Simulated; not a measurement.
**CuMo7: which arrangement of Cu and Mo?**

The calculation used an electronic-structure code, DFT PBE, scalar-relativistic, plane waves, PAW. All cells share a 420 eV cutoff and Γ-centred k meshes spaced about 0.3 Å⁻¹ or finer (0.25 for metals, 2π included). No spin polarisation.

These are static total energies at zero pressure. Each row is a relaxed arrangement of Cu and Mo on shared sites of the bcc type. The column n gives the unlike atoms among the 8 nearest shared sites, averaged over those sites; energies count from the lowest row.

```csv
row,space group,source,atoms,n (of 8),V (Å³/atom),gap on mesh (eV),ΔE (meV/atom)
1,Cmmm (No. 65),invented,8,1.00,15.40,0,0
2,Im-3m (No. 229),invented,8,2.00,15.40,0,82
3,P4/mmm (No. 123),invented,8,2.00,15.35,0,?
```

The cell of row 3:

```
Cu Mo
1.0
     3.18679    0.00000    0.00000
     0.00000    3.18679    0.00000
     0.00000    0.00000   12.08893
Cu Mo
1 7
Cartesian
  0.0000 0.0000 0.0000
  1.5934 1.5934 10.6760
  1.5934 1.5934 1.4130
  0.0000 0.0000 2.8969
  1.5934 1.5934 4.4759
  0.0000 0.0000 6.0445
  1.5934 1.5934 7.6130
  0.0000 0.0000 9.1920
```

Q: Estimate the missing energy, and say where the row ranks.

A: 52 meV/atom, above row 1 and below row 2. The energy rises with n on the whole, though n alone doesn't fix it. Rows 2 and 3 share n and still differ by 30 meV/atom, so farther pairs, strain or a change of electronic state count too. Row 3: Cu is surrounded by 8 Mo at 2.66 Å, 2 Mo at 2.90 Å and 4 Cu at 3.19 Å; Mo on a site of symmetry 4mm has 4 Cu at 2.66 Å, 5 Mo at 2.70–2.83 Å and 5 Mo at 3.06–3.19 Å; Mo on a second site of symmetry 4mm has 8 Mo at 2.70–2.75 Å, 1 Cu at 2.90 Å and 5 Mo at 3.15–3.19 Å; Mo on a third site of symmetry 4mm has 8 Mo at 2.75 Å and 6 Mo at 3.06–3.19 Å; 1 more site not described.

The k mesh leaves some 4 meV/atom of noise in the energy of each metallic cell. Only small cells were tried. Some candidate types were left out of the draw beforehand, so a known form may be missing.

Wall time of the runs, where recorded: PBE cell relaxation (8 runs, 8 atoms), 24 s to 4 min each on one thread; PBE phonon run, 8.6 min on 3 threads. They ran on Intel Xeon at 2.7 GHz. Launch command of the longest: `dft run input.yaml --threads 3 --pin off --max-ram 7680MiB --backend cpu --events-out ev --progress --plain --runs-dir out`. This isn't a like-for-like benchmark. The hosts were shared, so the times are rough. The program was a development build.
